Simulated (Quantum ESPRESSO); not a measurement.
# SiC (F-43m): a volume series of phonon spectra, part 2 of 9

Wanted: mode Grüneisen parameters of SiC and a free-energy fit over volumes.

Quantum ESPRESSO 7.5; DFT PBE+D3(BJ), scalar-relativistic, plane waves, GBRV ultrasoft pseudopotentials.

So far. Step 2 (Probe on a coarse mesh): The start is under -1.6 GPa at this level and looks like an insulator or semiconductor on this mesh.

## 3. Finding the static equilibrium

Phonons are second derivatives about a minimum, so cell and atoms are relaxed first, inside the symmetry of the start.

Input file relax.in:

```
&control
   calculation = 'vc-relax'
   prefix = 'x'
   outdir = './tmp'
   pseudo_dir = './pseudo'
   tprnfor = .true.
   tstress = .true.
   forc_conv_thr = 2.0d-05
   etot_conv_thr = 1.0d-07
   nstep = 40
/
&system
   ibrav = 0
   nat = 2
   ntyp = 2
   ecutwfc = 45.0
   ecutrho = 270.0
   occupations = 'fixed'
   nbnd = 6
   vdw_corr = 'grimme-d3'
   dftd3_version = 4
   dftd3_threebody = .false.
/
&electrons
   conv_thr = 1.0d-11
   mixing_beta = 0.7
   electron_maxstep = 100
/
&ions
/
&cell
   press_conv_thr = 0.1
/
ATOMIC_SPECIES
 Si     28.0850  Si.upf
 C      12.0110  C.upf
CELL_PARAMETERS angstrom
     0.000000000    2.179000000    2.179000000
     2.179000000    0.000000000    2.179000000
     2.179000000    2.179000000    0.000000000
ATOMIC_POSITIONS crystal
 Si     0.000000000   0.000000000   0.000000000
 C      0.250000000   0.250000000   0.250000000
K_POINTS automatic
 10 10 10 0 0 0
```

On the command line:

```console
$ OMP_NUM_THREADS=1 mpirun -n 8 pw.x -nk 8 -in relax.in > relax.out
```

The log of the run:

```text
[banner, memory and clock lines left out]
Program PWSCF v.7.5

     Message from routine setup:
     using ibrav=0 with symmetry is DISCOURAGED, use correct ibrav instead

     G-vector sticks info

     bravais-lattice index     =            0
     lattice parameter (alat)  =       5.8233  a.u.
     unit-cell volume          =     139.6363 (a.u.)^3
     number of atoms/cell      =            2
     number of atomic types    =            2
     number of electrons       =         8.00
     number of Kohn-Sham states=            6
     kinetic-energy cutoff     =      45.0000  Ry
     charge density cutoff     =     270.0000  Ry
     scf convergence threshold =      1.0E-11
     mixing beta               =       0.7000
     number of iterations used =            8  plain     mixing
     energy convergence thresh.=      1.0E-07
     force convergence thresh. =      2.0E-05
     press convergence thresh. =      1.0E-01
     Exchange-correlation= SLA  PW   PBE  PBE
                           (   1   4   3   4   0   0   0)
     nstep                     =           40

     celldm(1)=   5.823326  celldm(2)=   0.000000  celldm(3)=   0.000000
     celldm(4)=   0.000000  celldm(5)=   0.000000  celldm(6)=   0.000000

     crystal axes: (cart. coord. in units of alat)
               a(1) = (   0.000000   0.707107   0.707107 )
               a(2) = (   0.707107   0.000000   0.707107 )
               a(3) = (   0.707107   0.707107   0.000000 )

     reciprocal axes: (cart. coord. in units 2 pi/alat)
               b(1) = ( -0.707107  0.707107  0.707107 )
               b(2) = (  0.707107 -0.707107  0.707107 )
               b(3) = (  0.707107  0.707107 -0.707107 )

     PseudoPot. # 1 for Si read from file:
     ./pseudo/Si.upf
     Pseudo is Ultrasoft + core correction, Zval =  4.0
     Using radial grid of  899 points,  6 beta functions with:
                l(1) =   0
                l(2) =   0
                l(3) =   1
                l(4) =   1
                l(5) =   2
                l(6) =   2
     Q(r) pseudized with  8 coefficients,  rinner =    0.900   0.900   0.900
                                                       0.900   0.900

     PseudoPot. # 2 for C  read from file:
     ./pseudo/C.upf
     Pseudo is Ultrasoft + core correction, Zval =  4.0
     Using radial grid of  721 points,  4 beta functions with:
                l(1) =   0
                l(2) =   0
                l(3) =   1
                l(4) =   1
     Q(r) pseudized with  8 coefficients,  rinner =    1.100   1.100   1.100

     atomic species   valence    mass     pseudopotential
     Si                4.00    28.08500     Si( 1.00)
     C                 4.00    12.01100     C ( 1.00)

     24 Sym. Ops. (no inversion) found

   Cartesian axes

     site n.     atom                  positions (alat units)
         1        Si     tau(   1) = (   0.0000000   0.0000000   0.0000000  )
         2        C      tau(   2) = (   0.3535534   0.3535534   0.3535534  )

     DFT-D3 Dispersion Correction (no 3-body):
       Reference C6 values for interpolation:

         atom   Coordination number   C6
         C          0.000            98.23
         C          0.987            86.49
         C          1.998            58.72
         C          2.999            51.56
         C          3.984            36.41
         Si         0.000           635.71
         Si         0.951           540.53
         Si         1.944           466.25
         Si         2.941           443.01
         Si         3.868           299.55

       Values used:

         atom   Coordination number  R0_AB[au]  C6      C8
         Si         6.059            3.583    299.55  21425.58
         C          4.054            2.750     36.57   1057.66

         Molecular C6 ( Ry / a.u.^6 ) =       537.45

     number of k points=    47
                       cart. coord. in units 2pi/alat
        k(    1) = (   0.0000000   0.0000000   0.0000000), wk =   0.0020000
        k(    2) = (   0.0707107   0.0707107  -0.0707107), wk =   0.0160000
        k(    3) = (   0.1414214   0.1414214  -0.1414214), wk =   0.0160000
        k(    4) = (   0.2121320   0.2121320  -0.2121320), wk =   0.0160000
        k(    5) = (   0.2828427   0.2828427  -0.2828427), wk =   0.0160000
        k(    6) = (  -0.3535534  -0.3535534   0.3535534), wk =   0.0080000
        k(    7) = (   0.1414214  -0.0000000   0.0000000), wk =   0.0120000
        k(    8) = (   0.2121320   0.0707107  -0.0707107), wk =   0.0480000
        k(    9) = (   0.2828427   0.1414214  -0.1414214), wk =   0.0480000
        k(   10) = (   0.3535534   0.2121320  -0.2121320), wk =   0.0480000
        k(   11) = (  -0.2828427  -0.4242641   0.4242641), wk =   0.0480000
        k(   12) = (  -0.2121320  -0.3535534   0.3535534), wk =   0.0480000
        k(   13) = (  -0.1414214  -0.2828427   0.2828427), wk =   0.0480000
        k(   14) = (  -0.0707107  -0.2121320   0.2121320), wk =   0.0480000
        k(   15) = (   0.0000000  -0.1414214   0.1414214), wk =   0.0240000
        k(   16) = (   0.2828427  -0.0000000   0.0000000), wk =   0.0120000
[...]
Dense  grid:    10417 G-vectors     FFT dimensions: (  32,  32,  32)

     Smooth grid:     5769 G-vectors     FFT dimensions: (  25,  25,  25)

     Initial potential from superposition of free atoms

     starting charge       7.9993, renormalised to       8.0000
     Starting wfcs are    8 randomized atomic wfcs

     per-process dynamical memory:    23.6 Mb

     Self-consistent Calculation

     iteration #  1     ecut=    45.00 Ry     beta= 0.70
     Davidson diagonalization with overlap
     ethr =  1.00E-02,  avg # of iterations =  3.1

     total energy              =     -21.00852452 Ry
     estimated scf accuracy    <       0.43322860 Ry

     iteration #  2     ecut=    45.00 Ry     beta= 0.70
     Davidson diagonalization with overlap
     ethr =  5.42E-03,  avg # of iterations =  2.0

     total energy              =     -21.13987582 Ry
     estimated scf accuracy    <       0.14494288 Ry

     iteration #  3     ecut=    45.00 Ry     beta= 0.70
     Davidson diagonalization with overlap
     ethr =  1.81E-03,  avg # of iterations =  1.7

     total energy              =     -21.16034645 Ry
     estimated scf accuracy    <       0.00214520 Ry

     iteration #  4     ecut=    45.00 Ry     beta= 0.70
     Davidson diagonalization with overlap
     ethr =  2.68E-05,  avg # of iterations =  4.4

     total energy              =     -21.16121847 Ry
     estimated scf accuracy    <       0.00111708 Ry

     iteration #  5     ecut=    45.00 Ry     beta= 0.70
[...]
DFT-D3 Dispersion Correction (no 3-body):
       Reference C6 values for interpolation:

         atom   Coordination number   C6
         C          0.000            98.23
         C          0.987            86.49
         C          1.998            58.72
         C          2.999            51.56
         C          3.984            36.41
         Si         0.000           635.71
         Si         0.951           540.53
         Si         1.944           466.25
         Si         2.941           443.01
         Si         3.868           299.55

       Values used:

         atom   Coordination number  R0_AB[au]  C6      C8
         Si         6.126            3.583    299.55  21425.58
         C          4.060            2.750     36.56   1057.47

         Molecular C6 ( Ry / a.u.^6 ) =       537.43

     number of k points=    47
                       cart. coord. in units 2pi/alat
[...]
k(   40) = (   0.0000000  -0.2835535   0.4253302), wk =   0.0480000
        k(   41) = (  -0.1417767  -0.5671069   0.7088836), wk =   0.0480000
        k(   42) = (  -0.0708884  -0.4962185   0.6379953), wk =   0.0960000
        k(   43) = (  -0.0000000  -0.4253302   0.5671069), wk =   0.0480000
        k(   44) = (  -0.7088836   0.1417767   0.0000000), wk =   0.0240000
        k(   45) = (  -0.1417767  -0.4253302   0.7088836), wk =   0.0480000
        k(   46) = (  -0.0708884  -0.3544418   0.6379953), wk =   0.0480000
        k(   47) = (  -0.7088836   0.2835535   0.0000000), wk =   0.0240000

     Dense  grid:    10417 G-vectors     FFT dimensions: (  32,  32,  32)

     Smooth grid:     5673 G-vectors     FFT dimensions: (  25,  25,  25)

     Initial potential from superposition of free atoms

     starting charge       7.9993, renormalised to       8.0000
     Starting wfcs are    8 randomized atomic wfcs

     per-process dynamical memory:    28.8 Mb

     Self-consistent Calculation

[...]
c_bands:  1 eigenvalues not converged
[...]
total energy              =     -21.16155972 Ry
[...]
iteration #  6     ecut=    45.00 Ry     beta= 0.70
     Davidson diagonalization with overlap
     ethr =  6.24E-08,  avg # of iterations =  3.6

     total energy              =     -21.16156101 Ry
     estimated scf accuracy    <       0.00000557 Ry

     iteration #  7     ecut=    45.00 Ry     beta= 0.70
     Davidson diagonalization with overlap
     ethr =  6.24E-08,  avg # of iterations =  2.0

     total energy              =     -21.16156243 Ry
     estimated scf accuracy    <       0.00000023 Ry

     iteration #  8     ecut=    45.00 Ry     beta= 0.70
     Davidson diagonalization with overlap
     ethr =  2.84E-09,  avg # of iterations =  1.7

     total energy              =     -21.16156245 Ry
     estimated scf accuracy    <       0.00000001 Ry

     iteration #  9     ecut=    45.00 Ry     beta= 0.70
     Davidson diagonalization with overlap
     ethr =  1.58E-10,  avg # of iterations =  2.7

     total energy              =     -21.16156246 Ry
     estimated scf accuracy    <          2.2E-11 Ry

     iteration # 10     ecut=    45.00 Ry     beta= 0.70
     Davidson diagonalization with overlap
     ethr =  2.79E-13,  avg # of iterations =  5.6

     total energy              =     -21.16156246 Ry
     estimated scf accuracy    <          2.3E-11 Ry

     iteration # 11     ecut=    45.00 Ry     beta= 0.70
     Davidson diagonalization with overlap
     ethr =  2.79E-13,  avg # of iterations =  1.6

     total energy              =     -21.16156246 Ry
     estimated scf accuracy    <          1.5E-12 Ry

     iteration # 12     ecut=    45.00 Ry     beta= 0.70
     Davidson diagonalization with overlap
     ethr =  1.00E-13,  avg # of iterations =  1.7

     total energy              =     -21.16156246 Ry
     estimated scf accuracy    <          2.2E-13 Ry

     iteration # 13     ecut=    45.00 Ry     beta= 0.70
     Davidson diagonalization with overlap
     ethr =  1.00E-13,  avg # of iterations =  1.0

     End of self-consistent calculation

          k = 0.0000 0.0000 0.0000 (   725 PWs)   bands (ev):

[...]
k = 0.1418-0.0000 0.0000 (   701 PWs)   bands (ev):

[...]
k = 0.2836 0.1418-0.1418 (   707 PWs)   bands (ev):

[...]
k = 0.3544 0.2127-0.2127 (   711 PWs)   bands (ev):

[...]
k = 0.0000-0.1418 0.1418 (   703 PWs)   bands (ev):

[...]
k = 0.2836-0.0000 0.0000 (   693 PWs)   bands (ev):

[...]
k = 0.3544 0.0709-0.0709 (   708 PWs)   bands (ev):

[...]
k = 0.4253 0.1418-0.1418 (   698 PWs)   bands (ev):

[...]
k = 0.0000-0.2836 0.2836 (   714 PWs)   bands (ev):

[...]
k = 0.4253 0.0000-0.0000 (   709 PWs)   bands (ev):

[...]
k = 0.4962 0.0709-0.0709 (   708 PWs)   bands (ev):

[...]
k = 0.5671-0.0000 0.0000 (   700 PWs)   bands (ev):

[...]
k = 0.0000-0.5671 0.5671 (   710 PWs)   bands (ev):

[...]
k =-0.7089 0.0000 0.0000 (   692 PWs)   bands (ev):

[...]
k = 0.2836 0.1418-0.0000 (   697 PWs)   bands (ev):

[...]
k = 0.3544 0.2127-0.0709 (   708 PWs)   bands (ev):

[...]
k = 0.4253 0.1418 0.0000 (   702 PWs)   bands (ev):

[...]
k =-0.2127-0.4962 0.6380 (   706 PWs)   bands (ev):

[...]
k =-0.1418-0.4253 0.5671 (   707 PWs)   bands (ev):

[...]
k =-0.0709-0.3544 0.4962 (   707 PWs)   bands (ev):

[...]
k = 0.0000-0.2836 0.4253 (   705 PWs)   bands (ev):

[...]
k =-0.1418-0.5671 0.7089 (   711 PWs)   bands (ev):

[...]
k =-0.0709-0.4962 0.6380 (   712 PWs)   bands (ev):

[...]
k =-0.0000-0.4253 0.5671 (   711 PWs)   bands (ev):

    -0.9512   2.4579   3.9422   6.5283  13.8401  18.2557

          k =-0.7089 0.1418 0.0000 (   716 PWs)   bands (ev):

    -0.7693   1.9379   5.7195   5.7315  12.0910  15.0391

          k =-0.1418-0.4253 0.7089 (   708 PWs)   bands (ev):

    -1.4009   2.7964   4.6851   6.0693  14.4865  17.8678

          k =-0.0709-0.3544 0.6380 (   706 PWs)   bands (ev):

    -0.8723   2.4449   4.3599   5.6805  14.7184  18.0990

          k =-0.7089 0.2836 0.0000 (   712 PWs)   bands (ev):

    -0.6347   2.4051   4.7272   4.9522  14.2524  17.6601

     highest occupied, lowest unoccupied level (ev):     9.5520   10.9146

!    total energy              =     -21.16156246 Ry
     estimated scf accuracy    <          3.4E-14 Ry

     The total energy is the sum of the following terms:
     one-electron contribution =       5.66984506 Ry
     hartree contribution      =       2.32914545 Ry
     xc contribution           =      -8.13213714 Ry
     ewald contribution        =     -20.98381870 Ry
     DFT-D3 Dispersion         =      -0.04459713 Ry

     convergence has been achieved in  13 iterations

     Forces acting on atoms (cartesian axes, Ry/au):

     atom    1 type  1   force =     0.00000000   -0.00000000    0.00000000
     atom    2 type  2   force =    -0.00000000    0.00000000    0.00000000

     Total force =     0.000000     Total SCF correction =     0.000000

     Computing stress (Cartesian axis) and pressure

          total   stress  (Ry/bohr**3)                   (kbar)     P=       -0.03
  -0.00000018  -0.00000000  -0.00000000           -0.03       -0.00       -0.00
  -0.00000000  -0.00000018  -0.00000000           -0.00       -0.03       -0.00
  -0.00000000  -0.00000000  -0.00000018           -0.00       -0.00       -0.03

     XML data file, charge density, pseudopotentials, collected wavefunctions
```

The job ended after 4.2 s (8 MPI ranks of Arm Neoverse V2, shared host; 32 s of CPU time).

Step by step:

```csv
step,energy less that of the first step (eV),largest force (eV/Å),volume (Å³)
1,0.0000,0.0000,20.69
2,-0.0008,0.0000,20.52
3,-0.0008,0.0000,20.54
4,-0.0008,0.0000,20.54
5,-0.0007,0.0000,20.54
```

```csv
"conventional cell, symmetrised",before,after,change
a (Å),4.358,4.347,-0.3 %
b (Å),4.358,4.347,-0.3 %
c (Å),4.358,4.347,-0.3 %
volume (Å³/atom),10.35,10.27,-0.8 %
```

The relaxed structure:

```
CELL_PARAMETERS angstrom
0.00000 2.17354 2.17354
2.17354 0.00000 2.17354
2.17354 2.17354 0.00000
ATOMIC_POSITIONS crystal
Si 0.00000 0.00000 0.00000
C 0.25000 0.25000 0.25000
```

Numbers from this step:

* volume per atom: 10.27 Å³
* pressure: -0.003000 GPa
* gap on the k-mesh: 1.363 eV

After the last step pw.x solved the final cell once more on a basis chosen for it, which moves the energy without moving the atoms.

[end of part 2 of 9]

[Logs are printed without paths, hosts, clocks, repeated set-up lines and the standing remarks that a program may print on its own settings, such as how far it seeks lower states.]

[Hosts, paths, dates, database ids (printed as entryN), source tags and the programs' standing remarks are cut or masked in the printed files.]

[A step with changed settings may run another functional than the one named; its input shows which.]

[Of the runs on displaced cells, only some may be shown.]
